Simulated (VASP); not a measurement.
# SnO₂: convergence, band structure

SnO₂, R-3m (no. 166), 3 atoms in the cell. RevPBE; PAW potentials Sn_d, O (PBE set). VASP 6.6.1.

Wanted: band energies at the path's corners within 0.02 eV; gap on the path within 0.01 eV.

What the run is for: bands; Route: KPOINTS_OPT.

Caution: the series after EDIFF ran at its loose choice, so their scatter is partly unfinished convergence.

Band energies at the path's corners: the two highest filled and two next bands alone, counted from the valence top.

POSCAR:
```
SnO2
1.0
    1.6170930752      0.9336291223      4.8005925840
   -1.6170930752      0.9336291223      4.8005925840
    0.0000000000     -1.8672582446      4.8005925840
Sn O
1 2
Direct
    0.5000000000      0.5000000000      0.5000000000
    0.7628300000      0.7628300000      0.7628300000
    0.2371700000      0.2371700000      0.2371700000
```

The series start from Plane-wave cutoff (eV): 460; k-point mesh: 7 × 7 × 7; k points a path segment: 12; Electronic threshold (eV): 1e-6; Precision mode (PREC): Accurate; Bands in all (NBANDS): 26. Each series keeps the choices made before it, and each single choice may use up half of a tolerance.

## Plane-wave cutoff (eV)

| Plane-wave cutoff (eV) | Band energies at the path's corners, largest deviation (eV) | Gap on the path (eV) | Time (s) |
|---|---|---|---|
| 320 | 0.060 | 1.985 | 64 |
| 400 | 0.013 | 2.019 | 120 |
| 460 | 0.002 | 2.017 | 114 |
| 520 | 0.003 | 2.016 | 159 |
| 640 (reference) | 0.000 | 2.018 | 281 |

Chosen: 460, the loosest value from which every tighter one stays within half of the tolerance.

## k-point mesh

| k-point mesh | Band energies at the path's corners, largest deviation (eV) | Gap on the path (eV) |
|---|---|---|
| 3 × 3 × 3 | 0.016 | 2.005 |
| 4 × 4 × 4 | 0.003 | 2.015 |
| 5 × 5 × 5 | 0.001 | 2.017 |
| 7 × 7 × 7 | 0.000 | 2.017 |
| 8 × 8 × 8 | 0.000 | 2.017 |
| 10 × 10 × 10 | 0.000 | 2.017 |
| 13 × 13 × 13 (reference) | 0.000 | 2.017 |

Chosen: 4 × 4 × 4.

## k points a path segment

| k points a path segment | Band energies at the path's corners, largest deviation (eV) | Gap on the path (eV) |
|---|---|---|
| 5 | 0.001 | 2.015 |
| 8 | 0.001 | 2.016 |
| 12 | 0.000 | 2.015 |
| 20 | 0.000 | 2.015 |
| 32 (reference) | 0.000 | 2.015 |

Chosen: 5.

## Electronic threshold (eV)

| Electronic threshold (eV) | Band energies at the path's corners, largest deviation (eV) | Gap on the path (eV) | Time (s) |
|---|---|---|---|
| 0.001 | 0.001 | 2.015 | 33 |
| 0.0001 | 0.001 | 2.015 | 34 |
| 1e-5 | 0.000 | 2.015 | 35 |
| 1e-6 | 0.000 | 2.015 | 40 |
| 1e-7 (reference) | 0.000 | 2.015 | 42 |

Chosen: 0.001.

## Precision mode (PREC)

| Precision mode (PREC) | Band energies at the path's corners, largest deviation (eV) | Gap on the path (eV) | Time (s) |
|---|---|---|---|
| SingleN | 0.003 | 2.017 | 16 |
| Normal | 0.001 | 2.015 | 16 |
| Accurate (reference) | 0.000 | 2.015 | 33 |

Chosen: SingleN.

## Bands in all (NBANDS)

| Bands in all (NBANDS) | Band energies at the path's corners, largest deviation (eV) | Gap on the path (eV) | Time (s) |
|---|---|---|---|
| 15 | 0.002 | 2.017 | 10 |
| 16 | 0.001 | 2.017 | 11 |
| 17 | 0.000 | 2.017 | 12 |
| 19 | 0.000 | 2.017 | 12 |
| 26 | 0.000 | 2.017 | 16 |
| 36 (reference) | 0.000 | 2.017 | 23 |

Chosen: 15.

## All choices together

| Input | Band energies at the path's corners, largest deviation (eV) | Gap on the path (eV) |
|---|---|---|
| the program's defaults (naive) | 0.012 | 2.008 |
| chosen settings | 0.004 | 2.017 |
| reference settings throughout | 0.000 | 2.018 |

The tolerance is met.

## The input

INCAR:
```
GGA = RE ; ISMEAR = 0
SIGMA = 0.03 ; LWAVE = False
LCHARG = False ; NBANDS = 15
PREC = SingleN ; LASPH = True
LREAL = False ; ALGO = Normal
EDIFF = 0.001 ; NELM = 120
GGA_COMPAT = False ; ENCUT = 460
EFERMI = MIDGAP
```

KPOINTS:
```
Automatic mesh
0
Gamma
  4 4 4
  0 0 0
```

KPOINTS_OPT:
```
path GLB1,BZGX,QFP1Z,LP
5
line-mode
reciprocal
 0.0000000000  0.0000000000  0.0000000000  G
 0.5000000000  0.0000000000  0.0000000000  L

 0.5000000000  0.0000000000  0.0000000000  L
 0.5000000000  0.1918821804 -0.1918821804  B1

 0.8081178196  0.5000000000  0.1918821804  B
 0.5000000000  0.5000000000  0.5000000000  Z

 0.5000000000  0.5000000000  0.5000000000  Z
 0.0000000000  0.0000000000  0.0000000000  G

 0.0000000000  0.0000000000  0.0000000000  G
 0.3459410902  0.0000000000 -0.3459410902  X

 0.6540589098  0.3459410902  0.0000000000  Q
 0.5000000000  0.5000000000  0.0000000000  F

 0.5000000000  0.5000000000  0.0000000000  F
 0.6540589098  0.6540589098  0.1918821804  P1

 0.6540589098  0.6540589098  0.1918821804  P1
 0.5000000000  0.5000000000  0.5000000000  Z

 0.5000000000  0.0000000000  0.0000000000  L
 0.8081178196  0.3459410902  0.3459410902  P
```

Commands:
```
cat potpaw_PBE.64/Sn_d/POTCAR potpaw_PBE.64/O/POTCAR > POTCAR
mpirun -np 1 vasp_std > vasp.out
```

The naive input happens to agree within the tolerance here, in 34 s.

Limits: revPBE gaps are mostly well below measured ones; spin-orbit coupling is off, though it shifts bands of the heavy elements by a tenth of an eV or more; 5 points a segment give these numbers, but are too few to draw the bands.

The chosen input took VASP 6.6.1 10 s on 1 core (AMD EPYC 9R45 (Zen 5)), a shared host.

## An input that fails: mixing far too strong

VASP's message: ERROR FEXCP: supplied Exchange-correletion table is too small, maximal index : 4432.

Changes against the starting input:
```
- NELM = 120
+ NELM = 60
+ IMIX = 1
+ AMIX = 2.0
+ BMIX = 0.0001
```
